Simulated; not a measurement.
An input:

```yaml
crystal:
  lattice:
    - [0.0, 2.5158775227, 2.5158775227]
    - [2.5158775227, 0.0, 2.5158775227]
    - [2.5158775227, 2.5158775227, 0.0]
  atoms:
    - { symbol: Bi, position: [0.0, 0.0, 0.0] }
hamiltonian:
  xc: pbe
  pseudopotentials:
    kind: paw_fr
    paw:
      Bi: "pseudopotentials/Bi.paw"
basis:
  ecutwfc: 420
  fft_grid_basis: typed
kpoints:
  mp_grid: { grid: [11, 11, 11], shift: [0, 0, 0] }
magnetization:
  noncollinear: true
  spin_orbit: true
scf:
  occupations: { method: fermi_dirac, width: 0.1 }
```

and its output:

```
Engine: dft, x86_64-unknown-linux-gnu
Pseudopotentials: kind: paw_fr
Pseudopotential: Bi, paw_fr, valence charge 15, recommended cutoff 420 eV (normal) 
Functional definition: PBE
  parameter kappa = 0.804
  parameter beta = 0.06672455060314922
  exchange = pbe_x(kappa = kappa, mu = beta*pi^2/3)
  correlation = pbe_c(beta = beta)
non-collinear run that drives no moment, with spin-orbit: no starting moment large enough to seed its density (crystal.atoms[].spin), no starting occupations that ask for one, no magnetisation constraint and no magnetic field, so the semilocal B_xc is pinned to zero
Crystal: 1 atoms, lattice volume = 31.849 Å³
Basis set: ecut = 420 eV, 609 PW (Γ)
Bands: 24, of which v1, the nominal top of the filled ones, is band 15 counted from 1 (14 counted from 0)
Symmetry: 48 space group operations + 48 with time reversal
Magnetic group: BNS 225.117 (UNI 1619), of the structure as read, at distance tolerance 3.2e-5 Å
k-points: 56 of 1331
Projection manifold: j_resolved (fully-relativistic pseudo-atomic orbitals)
Non-local potential: Bi, projectors of the file, l = 0: 2, l = 1: 4, l = 2: 4, l = 3: 4
PAW form: soft (Blöchl's): semilocal exchange-correlation on the pseudo side does not see the compensation charge
PAW one-centre angular grid: Bi, 590 points (default); XC on 96 Gauss nodes
Initial density: superposition of atomic densities (chi_scale 0.1, normalization cell)
Initial wavefunctions: pseudopotential atomic-orbital guess
Functional: x = pbe(κ = 0.804, μ = 0.2195149727645171), c = pbe(β = 0.06672455060314922)
iter 1 solved again at ethr=2.87e-5 eV; its pass at ethr=3.10e-3 eV (dr2=4.31e-3 eV) is discarded
SCF iter   1: F=—  HF=-12438.292983 eV  |F-HF|=—  |Δ(HF+E_count)|=         —  Δρ=3.66e-3  dr2=5.59e-3  dr2_m=0.00e0 (ungated)  ethr=2.87e-5  |M|=0.00e0 ∫|m|=0.00e0 μB  |m|>n=0.0e0 m-floor=0.0e0 τ_xc=0.0e0  β_m=0.30  ⟨swp⟩=2.1  Hψ=5065  notcnv=0
eigensolver tolerance schedule calibrated: the retry pair's looser diagonalisation under-reported the residual by θ = 0.23 (0.11/decade); ethr = c·dr2/N_el runs at the constant in force after the calibration composes with the one it found (an armed cap, an earlier calibration), c = 7.9e-2
SCF iter   2: F=—  HF=-12438.293220 eV  |F-HF|=—  |Δ(HF+E_count)|=   2.36e-4  Δρ=2.94e-3  dr2=3.45e-3  dr2_m=0.00e0 (ungated)  ethr=2.87e-5  |M|=0.00e0 ∫|m|=0.00e0 μB  |m|>n=0.0e0 m-floor=0.0e0 τ_xc=0.0e0  β_m=0.65  ⟨swp⟩=1.0  Hψ=672  notcnv=0
SCF iter   3: F=—  HF=-12438.294076 eV  |F-HF|=—  |Δ(HF+E_count)|=   8.56e-4  Δρ=4.28e-4  dr2=7.37e-5  dr2_m=0.00e0 (ungated)  ethr=1.81e-5  |M|=0.00e0 ∫|m|=0.00e0 μB  |m|>n=0.0e0 m-floor=0.0e0 τ_xc=0.0e0  β_m=0.72  ⟨swp⟩=2.8  Hψ=1068  notcnv=0
SCF iter   4: F=—  HF=-12438.294090 eV  |F-HF|=—  |Δ(HF+E_count)|=   1.34e-5  Δρ=3.61e-5  dr2=3.14e-7  dr2_m=0.00e0 (ungated)  ethr=3.88e-7  |M|=0.00e0 ∫|m|=0.00e0 μB  |m|>n=0.0e0 m-floor=0.0e0 τ_xc=0.0e0  β_m=0.79  ⟨swp⟩=2.9  Hψ=1085  notcnv=0
SCF iter   5: F=-12438.294090 eV  HF=-12438.294090 eV  |F-HF|=3.17e-9  |Δ(HF+E_count)|=   2.11e-7  Δρ=3.76e-6  dr2=2.91e-9  dr2_m=0.00e0 (ungated)  ethr=5.26e-10  |M|=0.00e0 ∫|m|=0.00e0 μB  |m|>n=0.0e0 m-floor=0.0e0 τ_xc=0.0e0  ⟨swp⟩=2.9  Hψ=1458  notcnv=0
SCF 1 converged in 5 iterations: F = -12438.294090 eV  dr2 = 2.91e-9
SCF converged after 5 iterations
Magnetization: |M| = 0.0000 μB,  M = (+0.0000, +0.0000, +0.0000) μB
Absolute magnetization: 0.0000 μB (∫|m|)
  site 0: m = (+0.0000, +0.0000, +0.0000) μB, |m| = 0.0000 μB  (R = 1.47 Å)
Free energy (F): -12438.294090 eV
Harris-Foulkes:  -12438.294090 eV  (|F-HF|=3.17e-9)
Internal energy: -12438.272970 eV  (E = F + TS)
E sigma→0 (E₀):  -12438.283530 eV
Entropy (-TS):   -0.021120 eV (-21.120 meV/atom)
Fermi energy:    11.298181 eV
--- Per-component energies (eV) ---
  E_band       = -84.823540
  E_kinetic    = 303.756060
  E_local      = -1421.002324  (includes V_loc(G=0)·N_el)
  E_nonlocal   = 560.951499
  E_hartree    = 451.837256
  E_xc         = -151.925776
  E_vxc        = -144.797372  (∫ρ·V_xc dr)
  E_paw        = -10705.805200  (= ΣΔE_a)
  E_vpaw       = -287.405935  (= ΣTr[D̂ρ^β])
  E_aug_tail   = -0.000369  (compensation charges beyond the density's cutoff)
  E_ewald      = -1476.084116
  E_smearing   = -0.021120  (= −TS)
  E_closure    = -0.000000  (closes the sum)
  Σ components = -12438.294090   (vs F -12438.294090, Δ=0.00e0)
```

Launched by

```sh
dft run input.yaml --threads 1 --pin off --max-ram 3584MiB --backend cpu --events-out ev --progress --plain --runs-dir out
```

On 1 thread of Intel(R) Xeon(R) Platinum 8259CL CPU @ 2.50GHz (Skylake/Cascade Lake) (shared host) this took about 6.5 s of wall time and 5.8 s of CPU time.
